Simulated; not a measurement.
## What a change of settings does to a run on TiH$_{2}$

The cell was built from the fluorite type and relaxed in the same program, and has space group Fm-3m; it needn't be a known or the stable phase.

First run: DFT, PBE, all-electron LAPW, scalar-relativistic.

Command: `dft run input.yaml --threads 1 --pin off --max-ram 3072MiB --backend cpu --events-out ev --progress --plain --runs-dir out` The run took 11 s on 1 thread of Arm Neoverse V1 (shared host), peak memory 0.29 GiB.

```yaml
crystal:
  lattice:
    - [0.0, 2.2119148615, 2.2119148615]
    - [2.2119148615, 0.0, 2.2119148615]
    - [2.2119148615, 2.2119148615, 0.0]
  atoms:
    - { symbol: Ti, position: [0.0, 0.0, 0.0] }
    - { symbol: H, position: [0.25, 0.25, 0.25] }
    - { symbol: H, position: [0.75, 0.75, 0.75] }
kpoints:
  mp_grid: { grid: [12, 12, 12] }
  band_path:
    path:
      - [0.0, 0.0, 0.0]
      - [0.5, 0.0, 0.5]
      - [0.625, 0.25, 0.625]
      - [0.375, 0.375, 0.75]
      - [0.0, 0.0, 0.0]
      - [0.5, 0.5, 0.5]
      - [0.5, 0.25, 0.75]
      - [0.5, 0.0, 0.5]
    npoints: 14
scf:
  occupations: { method: fermi_dirac, width: 0.08 }
hamiltonian:
  xc: pbe
  pseudopotentials: { kind: all_electron, lapw: { basis_error: 0.001 } }
output:
  forces: true
  stress: true
  eigenvalues: true
  populations: true
  dos: { projected: true, de: 0.2, e_range: [-14, 8] }
```

Result: converged; pressure -0.03 GPa; no gap on the k mesh; 7 SCF iterations.

The input is then changed:

```diff
@@ -24,5 +24,5 @@
   occupations: { method: fermi_dirac, width: 0.08 }
 hamiltonian:
-  xc: pbe
+  xc: pbesol
   pseudopotentials: { kind: all_electron, lapw: { basis_error: 0.001 } }
 output:
@@ -31,4 +31,5 @@
   eigenvalues: true
   populations: true
-  dos: { projected: true, de: 0.2, e_range: [-14, 8] }
+basis:
+  xc_grid: 3
```

Q: What does the second run give?

A: It converged; pressure -4.56 GPa; no gap on the k mesh; 7 SCF iterations.
